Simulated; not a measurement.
**TlF (CsCl type) under strain**

TlF in the CsCl-type structure, relaxed with r2SCAN in a plane-wave code. The symmetry is Pm-3m (No. 221, cubic); a = 3.360 Å in the conventional setting, 18.97 Å³ an atom. Tl is surrounded by 8 F at 2.91 Å; F is surrounded by 8 Tl at 2.91 Å.

The axes x, y and z are those of this cell:
```
CELL_PARAMETERS angstrom
3.36008 0.00000 0.00000
0.00000 3.36008 0.00000
0.00000 0.00000 3.36008
ATOMIC_POSITIONS crystal
Tl 0.00000 0.00000 0.00000
F 0.50000 0.50000 0.50000
```

Unstrained: The r2SCAN gap is indirect, 1.725 eV (R to X), below the direct gap of 2.209 eV at X. With HSE06 the valence top lies at R and the conduction bottom at X, 1.812 eV higher; the smallest vertical gap, at X, is 2.814 eV. Meshes: r2SCAN 8×8×8, HSE06 6×6×6. Strains are changes of length per length. After each strain the atoms were relaxed again with r2SCAN within the symmetry that the strain leaves, so tilts or polar shifts that break it weren't tested; points keep the names that they have in the unstrained zone. Values at 0 K without nuclear motion; spin polarisation is off, and the phase may be a hypothetical one.

Changes of the least gap in eV (an overlap counts as a negative gap):
```tsv
strain	volume change (%)	space group	r2SCAN	HSE06	energy rise, r2SCAN (meV/atom)
epitaxial +0.38 % in the plane normal to [111], free normal strain -0.70 %	+0.1	R-3m	+0.002	+0.004	0.0
epitaxial -3.21 % in the xy plane, free normal strain +2.35 %	-4.1	P4/mmm	-0.483	-0.534	11.9
isotropic +1.95 % on every length	+6.0	Pm-3m	+0.417	+0.464	9.1
```

Epitaxial +0.38 % in the plane normal to [111], free normal strain -0.70 %. HSE06: the gap goes from 1.812 to 1.816 eV (+0.004 eV). Stress change with r2SCAN, compression positive: xx -0.02, yy -0.02, zz -0.02, xy +0.04, xz +0.04, yz +0.04 GPa.

Epitaxial -3.21 % in the xy plane, free normal strain +2.35 %. HSE06: the gap goes from 1.812 to 1.278 eV (-0.534 eV). Stress change with r2SCAN, compression positive: xx +3.30, yy +3.30, zz +0.01 GPa.

Isotropic +1.95 % on every length. HSE06: the gap goes from 1.812 to 2.276 eV (+0.464 eV). Stress change with r2SCAN, compression positive: xx -2.35, yy -2.35, zz -2.35 GPa. For HSE06, dE_g/d ln V = 8.0 eV over this step.

Spin-orbit coupling is left out; in compounds of Pb, Bi, Tl or Hg it can lower a gap by up to about 1 eV, split its edges or invert the bands.

The meshes of the hybrids are coarse, so their gaps aren't converged to the digits shown.

Cost: 12 timed runs behind this (inputs of 2 atoms) took 1.4 s to 2.2 min of wall time each (median 17 s), on 2 to 4 threads of Intel Xeon at 2.5 GHz (Skylake/Cascade Lake), where recorded. Among them: r2SCAN single point (4 runs), 1.4 to 5.7 s each on 2 to 4 threads; r2SCAN relaxation, 13 s on 2 threads; HSE06 single point (4 runs), 21 s to 2.2 min each on 2 to 4 threads. Launch command of the longest: `dft run input.yaml --threads 2 --pin off --max-ram 2211MiB --backend cpu --events-out ev --progress --plain --runs-dir out`. The times give a sense of scale, and aren't a controlled comparison. Some hosts were shared, and the program was a development build.
